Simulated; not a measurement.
# O-17 NMR of the central transition in WO3 at a changed volume

Cell: a measured structure from the Crystallography Open Database (COD), relaxed with PBE at fixed cell and then changed (volume scaled by 1.02, ions relaxed).

Space group P6/mmm (No. 191); a = 7.3463, c = 3.9248 Å, γ = 120.00°.

```csv
site,Wyckoff,site symmetry,x,y,z
W,3f,mmm,0.5000,0.0000,0.0000
O4,3g,mmm,0.5000,0.0000,0.5000
O7,6l,mm2,0.2127,0.4255,0.0000
```

One atom of each set is listed.

Level of theory: DFT, PBE, plane waves and PAW, scalar-relativistic, 420 eV cutoff, Γ-centred 5×5×8 k-points, Fermi–Dirac smearing 0.02 eV.

O-17 has I = 5/2 and Q = -25.58 mb (Pyykkö 2018); at 18.8 T its Larmor frequency is ν₀ = 108.6 MHz. Only the quadrupole interaction is simulated: positions count from each site's isotropic chemical shift, and J coupling is left out, as are shift anisotropy and dipolar coupling, which fast spinning averages.

Q: What does the O-17 spectrum (fast magic-angle spinning) show for each site?

A: 

```json
{"site": "O4", "first shell": "2 W at 1.96 Å, angle 180°", "C_Q (MHz)": "-2.91", "η": "0.05", "P_Q (MHz)": "2.92", "δ_QIS (ppm)": "-4.33", "breadth (kHz)": "1.02"}
{"site": "O7", "first shell": "2 W at 1.90 Å, angle 151°", "C_Q (MHz)": "-1.38", "η": "0.11", "P_Q (MHz)": "1.38", "δ_QIS (ppm)": "-0.970", "breadth (kHz)": "0.233"}
```

δ_QIS = −(ν_Q²/30ν₀²)[I(I+1) − 3/4](1 + η²/3) × 10⁶ ppm with ν_Q = 3|C_Q|/[2I(2I−1)]; it falls as 1/B₀² in ppm, and the breadth as 1/B₀ in kHz.

At O4 V_zz points along the line of its two bonds (within 1°). At O7 V_zz runs parallel to the line that joins its two neighbours (within 1°).

Without spin–orbit coupling the gradients at and beside W can be off by some per cent, at some sites by more.

The relaxation (3 steps) took 10 s of wall time (38 s of CPU time) and 0.7 GiB at its peak, on 4 threads of Arm Neoverse V2 (aarch64; 8 cores open to the job, memory cap 8.0 GiB, no GPU), a shared host with a load of 0.4 a core.
